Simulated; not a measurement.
**In4SbN3 (ordering on wurtzite) by several functionals**

All numbers come from a PAW code. The cell comes from a prototype generator: it can be a known phase or a hypothetical one. No magnetic order is allowed.

Structure: In4SbN3, ordered on the wurtzite lattice (Pm) with 8 atoms a cell, at its r2SCAN minimum. Space group Pm (No. 6), monoclinic; a = 6.263 Å, b = 3.645 Å, c = 6.794 Å, β = 91.2° in the conventional setting, 19.38 Å³ an atom. N is surrounded by 4 In at 2.19–2.36 Å; N is surrounded by 4 In at 2.15–2.30 Å; N is surrounded by 4 In at 2.12–2.27 Å; Sb is surrounded by 4 In at 2.71–2.75 Å; In is surrounded by 3 N at 2.19–2.20 Å and 1 Sb at 2.71 Å; In is surrounded by 2 N at 2.12–2.15 Å and 2 Sb at 2.72 Å; In is surrounded by 4 N at 2.26–2.30 Å; In is surrounded by 3 N at 2.25–2.36 Å and 1 Sb at 2.75 Å.

```
CELL_PARAMETERS angstrom
6.26214 0.00000 0.06784
0.00000 3.64538 0.00000
0.07216 0.00000 6.79333
ATOMIC_POSITIONS crystal
N 0.99007 0.00000 0.31916
N 0.00050 0.50000 0.85465
N 0.49331 0.50000 0.16890
Sb 0.52166 0.00000 0.64404
In 0.33925 0.00000 0.28558
In 0.34003 0.50000 0.89313
In 0.85511 0.50000 0.16867
In 0.96008 0.00000 0.66588
```

Band edges at fixed r2SCAN geometry:
```csv
level,k mesh,gap (eV),kind,edges,least direct gap (eV),rough cost
PBE,4×8×4,none (overlap 1.13),–,–,–,100 core-seconds
PBE+SOC,4×8×4,none (overlap 1.13),–,–,–,8 core-minutes
r2SCAN,4×8×4,none (overlap 1.24),–,–,–,2.3 core-minutes
```
All runs use a smearing of 0.02 eV.
Wave cutoffs: 420 eV, 500 eV (r2SCAN).
Points off the special ones are mesh points or PBE's searched band edges, reused at the other levels.
Costs come from shared machines and give only the order; PBE's includes the band path. The runs had 4 threads of Arm Neoverse V2 (shared host).

r2SCAN gives no gap: the lowest nominally empty band dips 1.24 eV below the top of the last filled one (its bottom at Γ–Z (0.30 of the way from Γ), the top at A), so the cell is a metal or semimetal at this level. With PBE+SOC the bands overlap by 1.13 eV (counted from 1, band 82 peaks at A and band 83 bottoms out at Γ–Z (0.30 of the way from Γ)): no gap.

No level opens a gap, but no hybrid is among them, and semilocal functionals can close a real gap.

Only the levels marked +SOC include spin-orbit coupling.
